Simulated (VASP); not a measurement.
A run of VASP 6.6.1 is set up as follows.

POSCAR

```
TePt
1.0
    0.0000000000      3.2450425500      3.2450425500
    3.2450425500      0.0000000000      3.2450425500
    3.2450425500      3.2450425500      0.0000000000
Pt Te
1 1
Direct
    0.0000000000      0.0000000000      0.0000000000
    0.2500000000      0.2500000000      0.2500000000
```

The input INCAR.step1:

```
SYSTEM = TePt
  PREC = Accurate
  ENCUT = 520
  EDIFF = 1E-6
  ISMEAR = 0
  SIGMA = 0.02
  LREAL = .False.
  LASPH = .True.
  NELM = 60
  ALGO = Fast
  ISIF = 2
  LWAVE = .True.
  LCHARG = .True.
  GGA = PE
```

Contents of INCAR.step2:

```
SYSTEM = TePt
  PREC = Accurate
  ENCUT = 520
  EDIFF = 1E-6
  ISMEAR = 0
  SIGMA = 0.02
  LREAL = .False.
  LASPH = .True.
  NELM = 60
  ALGO = Fast
  ISIF = 2
  LWAVE = .False.
  LCHARG = .False.
  GGA = PE
  ISTART = 1
  ICHARG = 11
  ISYM = -1
  NUM_WANN = 8
  LSCDM = .True.
```

The input KPOINTS:

```
regular mesh
0
Gamma
  4 4 4
  0 0 0
```

File KPOINTS_OPT:

```
path GXWKGLUWLK,UX
12
line-mode
reciprocal
 0.0000000000  0.0000000000  0.0000000000  G
 0.5000000000  0.0000000000  0.5000000000  X

 0.5000000000  0.0000000000  0.5000000000  X
 0.5000000000  0.2500000000  0.7500000000  W

 0.5000000000  0.2500000000  0.7500000000  W
 0.3750000000  0.3750000000  0.7500000000  K

 0.3750000000  0.3750000000  0.7500000000  K
 0.0000000000  0.0000000000  0.0000000000  G

 0.0000000000  0.0000000000  0.0000000000  G
 0.5000000000  0.5000000000  0.5000000000  L

 0.5000000000  0.5000000000  0.5000000000  L
 0.6250000000  0.2500000000  0.6250000000  U

 0.6250000000  0.2500000000  0.6250000000  U
 0.5000000000  0.2500000000  0.7500000000  W

 0.5000000000  0.2500000000  0.7500000000  W
 0.5000000000  0.5000000000  0.5000000000  L

 0.5000000000  0.5000000000  0.5000000000  L
 0.3750000000  0.3750000000  0.7500000000  K

 0.6250000000  0.2500000000  0.6250000000  U
 0.5000000000  0.0000000000  0.5000000000  X
```

Contents of KPOINTS_WAN:

```
path GXWKGLUWLK,UX
12
line-mode
reciprocal
 0.0000000000  0.0000000000  0.0000000000  G
 0.5000000000  0.0000000000  0.5000000000  X

 0.5000000000  0.0000000000  0.5000000000  X
 0.5000000000  0.2500000000  0.7500000000  W

 0.5000000000  0.2500000000  0.7500000000  W
 0.3750000000  0.3750000000  0.7500000000  K

 0.3750000000  0.3750000000  0.7500000000  K
 0.0000000000  0.0000000000  0.0000000000  G

 0.0000000000  0.0000000000  0.0000000000  G
 0.5000000000  0.5000000000  0.5000000000  L

 0.5000000000  0.5000000000  0.5000000000  L
 0.6250000000  0.2500000000  0.6250000000  U

 0.6250000000  0.2500000000  0.6250000000  U
 0.5000000000  0.2500000000  0.7500000000  W

 0.5000000000  0.2500000000  0.7500000000  W
 0.5000000000  0.5000000000  0.5000000000  L

 0.5000000000  0.5000000000  0.5000000000  L
 0.3750000000  0.3750000000  0.7500000000  K

 0.6250000000  0.2500000000  0.6250000000  U
 0.5000000000  0.0000000000  0.5000000000  X
```

Potentials or basis: VASP PAW PBE potentials, release 64 (Pt, Te).

Command:

```console
$ cat potpaw_PBE.64/Pt/POTCAR potpaw_PBE.64/Te/POTCAR > POTCAR
$ cp INCAR.step1 INCAR
$ mpirun -np 1 vasp_std > vasp.out
$ cp INCAR.step2 INCAR
$ mpirun -np 1 vasp_std > vasp.out
```

Q: What does it give for the band gap along the path?

A: None (metal or under the smearing width).

Levels at the corners of the path, in eV from the Fermi level:
```tsv
point	band 6	band 7	band 8	band 9	band 10	band 11	band 12
Γ	-1.88	0.99	1.86	1.86	1.86	5.61	5.61
X	-1.76	-1.71	-0.73	-0.73	3.81	4.01	8.86
X	-1.76	-1.71	-0.73	-0.73	3.81	4.01	8.86
W	-1.72	-1.43	-1.31	-0.28	4.58	5.82	6.56
W	-1.72	-1.43	-1.31	-0.28	4.58	5.82	6.56
K	-1.83	-1.46	-0.91	-0.21	3.93	5.24	8.04
K	-1.83	-1.46	-0.91	-0.21	3.93	5.24	8.04
Γ	-1.88	0.99	1.86	1.86	1.86	5.61	5.61
Γ	-1.88	0.99	1.86	1.86	1.86	5.61	5.61
L	-1.82	-1.70	0.70	0.70	2.38	6.49	6.49
L	-1.82	-1.70	0.70	0.70	2.38	6.49	6.49
U	-1.83	-1.46	-0.91	-0.21	3.93	5.24	8.04
U	-1.83	-1.46	-0.91	-0.21	3.93	5.24	8.04
W	-1.72	-1.43	-1.31	-0.28	4.58	5.82	6.56
W	-1.72	-1.43	-1.31	-0.28	4.58	5.82	6.56
L	-1.82	-1.70	0.70	0.70	2.38	6.49	6.49
L	-1.82	-1.70	0.70	0.70	2.38	6.49	6.49
K	-1.83	-1.46	-0.91	-0.21	3.93	5.24	8.04
U	-1.83	-1.46	-0.91	-0.21	3.93	5.24	8.04
X	-1.76	-1.71	-0.73	-0.73	3.81	4.01	8.86
```

Caveat: the k mesh is coarse (spacing up to 0.42 Å⁻¹), so the values aren't converged; spin-orbit coupling is left out, which moves the levels of the heavy elements.

Cost: the VASP run behind this (2 atoms in its input) took 55 s (wall time) on one MPI rank of Intel Xeon 6975P-C (Granite Rapids). The host was shared with other jobs, which can slow a run.
